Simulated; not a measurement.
Mo$_{3}$Os: reading a single point

```xyz
8
Lattice="4.9111 0.0000 0.0000 0.0000 4.9111 0.0000 0.0000 0.0000 4.9111" Properties=species:S:1:pos:R:3 pbc="T T T"
Os    0.0000    0.0000    0.0000
Os    2.4556    2.4556    2.4556
Mo    1.2278    0.0000    2.4556
Mo    2.4556    3.6833    0.0000
Mo    3.6833    0.0000    2.4556
Mo    2.4556    1.2278    0.0000
Mo    0.0000    2.4556    3.6833
Mo    0.0000    2.4556    1.2278
```

Single point with PBE, no spin polarisation. Cutoff 420 eV, PAW datasets, 7×7×7 Γ-centred k mesh, fermi-dirac filling (width 0.123 eV).

Problem. Metal or insulator?

Solution. It is a metal, with about 7.2 states/eV a cell as the mean within 0.25 eV of the Fermi level, mostly Mo d (68 %) and Os d (25 %).

Problem. Describe some of the short contacts.

Solution. Mo–Mo at 2.46 Å: least valence density 0.61 e/Å³ and ELF 0.30 there. Os–Mo at 2.75 Å: least valence density 0.41 e/Å³ and ELF 0.33 there. Both are smooth PAW fields, read partly inside the augmentation spheres.

Problem. Give the Bader charges.

Solution. Bader charges in e: Mo +0.41, Os -1.23. In the mean Mo gives up most and Os takes most.

Problem. What does the stress say?

Solution. The pressure is 15.5 GPa (compression positive), so with the atoms held at these fractions the cell would first expand.

Problem. Is it stable against the elements?

Solution. 0.03 eV an atom against the elements' usual phases (free molecules for gases, crystals otherwise, with no correction for O₂ or N₂), too near zero to call. Relaxing would lower it.

Origin: a known structure type with other elements, at an estimated volume, so it need not be a known compound. Caveats: atoms or cell far from equilibrium.

Cost: the run behind this (8 atoms in its input) needed 63 s of wall time on one thread (processor not recorded). The program was a development build.
